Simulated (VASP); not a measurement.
Crystal: NdTe.

```xyz
2
Lattice="3.7785 0.0000 0.0000 0.0000 3.7785 0.0000 0.0000 0.0000 3.7785" Properties=species:S:1:pos:R:3 pbc="T T T"
Nd    0.0000    0.0000    0.0000
Te    1.8892    1.8892    1.8892
```

The cell comes from a database or a generator and needn't be the stable form of this composition.

Base run:

- Program: VASP 6.6.1
- Functional: LDA
- Potentials or basis: VASP PAW PBE potentials, release 64 (Nd, Te)
- Cutoff: 520 eV
- k mesh: 5 × 5 × 5
- Occupations: gaussian, width 0.05 eV
- Spin: collinear spin, ferromagnetic start
- Starting moments: [3.0, 0.0] μB

Its results: pressure -0.1 GPa; site moments Nd +3.33; Te -0.07 μB.

Question: The run is repeated on the same cell with these changes: further incar settings from ALGO = Normal; EDIFF = 1e-07; NBANDS = 21 to ALGO = Normal; EDIFF = 1e-07; fixed moment from none to 2 μB. What comes out?

Answer: Pressure -1.5 GPa; site moments Nd +2.33; Te -0.09 μB.

Caveats: the magnetic or orbital state may not be the lowest; the PAW data sets were made with another functional, which shifts forces and pressure a little; the total moment is fixed, so each spin has its own Fermi level (some runs).

Of two timed runs behind this (LDA single point; inputs of 2 atoms), the shorter needed 68 s of wall time and the longer 87 s, on one MPI rank of AMD EPYC 7571. Launch command: `mpirun -np 1 vasp_std > vasp.out`. The hosts were shared with other jobs, which can slow a run.
